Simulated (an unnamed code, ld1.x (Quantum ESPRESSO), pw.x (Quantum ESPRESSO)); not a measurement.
protactinium (Pa): does the TM potential hold in the solid?

ld1.x (Quantum ESPRESSO) 7.5 input, shortened:

```
&input
   title='Pa', zed=91., rel=1, dft='PBE', iswitch=3,
   config='[Rn] 5f2 6d1 7s2 7p0'
 /
 &inputp
   pseudotype=2, tm=.true., lloc=2,
   nlcc=.true., new_core_ps=.true.
 /
4
7S  1  0   2.00   0.00  3.00  3.00  0.0
7P  2  1   0.00   0.00  3.45  3.45  0.0
5F  4  3   2.00   0.00  1.95  1.95  0.0
6D  3  2   1.00   0.00  3.05  3.05  0.0
 &test
   configts(1)='5f2 6d1 7s2 7p0'
 /
```

Crystal test: bcc Pa in pw.x 7.5, no spin, 13³ k-points, Fermi–Dirac smearing 0.01 Ry, cutoffs 100/400 Ry. The lattice is a test structure that the element need not adopt, and mesh and smearing are coarse.

pw.x input:

```
&control
  calculation='scf', prefix='x', pseudo_dir='./', outdir='./tmp', tstress=.true., disk_io='none'
/
&system
  ibrav=0, nat=1, ntyp=1, ecutwfc=100, ecutrho=400, nbnd=9,
  occupations='smearing', smearing='fd', degauss=0.01
/
&electrons
  conv_thr=1e-09, mixing_beta=0.4, electron_maxstep=70
/
ATOMIC_SPECIES
Pa 1.0 Pa.UPF
CELL_PARAMETERS angstrom
  -1.84708575 1.84708575 1.84708575
  1.84708575 -1.84708575 1.84708575
  1.84708575 1.84708575 -1.84708575
ATOMIC_POSITIONS crystal
Pa 0.0000 0.0000 0.0000
K_POINTS automatic
13 13 13 0 0 0
```

```bash
pw.x < Pa.scf.in > Pa.scf.out
```

Q: How does the run end?

A: It converges; the pressure is 10.12 GPa against -0.78 GPa from all-electron LAPW. The largest radius (3.45 bohr) exceeds half the bond length (3.02 bohr), so the spheres overlap, which is one possible source of error among others. This is a poor potential for the solid. Note: ghost state, extra bound levels that the all-electron valence spectrum of the same l lacks: s at -8.1 eV. A true bound ghost makes a file unfit for plane-wave use. Atomic configuration tests: 2 of 7 tests not solved or not reliable. The log shows:

```
     Exchange-correlation= PBE
     number of k points=    84  Fermi-Dirac smearing, width (Ry)=  0.0100
     iteration #  1     ecut=   100.00 Ry     beta= 0.40
     total energy              =     -21.76979648 Ry
     estimated scf accuracy    <       0.31971855 Ry
     iteration #  2     ecut=   100.00 Ry     beta= 0.40
     total energy              =     -21.81551444 Ry
     estimated scf accuracy    <       0.02172767 Ry
     iteration #  3     ecut=   100.00 Ry     beta= 0.40
     total energy              =     -22.49540093 Ry
     estimated scf accuracy    <       1.00799057 Ry
     iteration #  4     ecut=   100.00 Ry     beta= 0.40
     total energy              =     -22.30350167 Ry
     estimated scf accuracy    <       1.16578827 Ry
     [... 32 iterations left out ...]
     iteration # 37     ecut=   100.00 Ry     beta= 0.40
     total energy              =     -22.03182579 Ry
     estimated scf accuracy    <       0.00000099 Ry
     iteration # 38     ecut=   100.00 Ry     beta= 0.40
     total energy              =     -22.03182580 Ry
     estimated scf accuracy    <       0.00000012 Ry
     iteration # 39     ecut=   100.00 Ry     beta= 0.40
     total energy              =     -22.03182585 Ry
     estimated scf accuracy    <          3.1E-09 Ry
     iteration # 40     ecut=   100.00 Ry     beta= 0.40
     c_bands:  1 eigenvalues not converged
     the Fermi energy is    10.4566 ev
!    total energy              =     -22.03182586 Ry
     estimated scf accuracy    <          3.5E-10 Ry
     smearing contrib. (-TS)   =      -0.01706663 Ry
     The total energy is F=E-TS. E is the sum of the following terms:
     one-electron contribution =       7.93871430 Ry
     hartree contribution      =       0.40807678 Ry
     xc contribution           =     -17.32886216 Ry
     ewald contribution        =     -13.03268816 Ry
     convergence has been achieved in  40 iterations
          total   stress  (Ry/bohr**3)                   (kbar)     P=      101.23
     Message from routine punch:
     Nothing written, as per user request (disk_io='none')
```

One of the runs behind this needed 7 s (wall time) on one thread of Intel Xeon Platinum 8175M. The machine was shared with other jobs, which can slow a run.
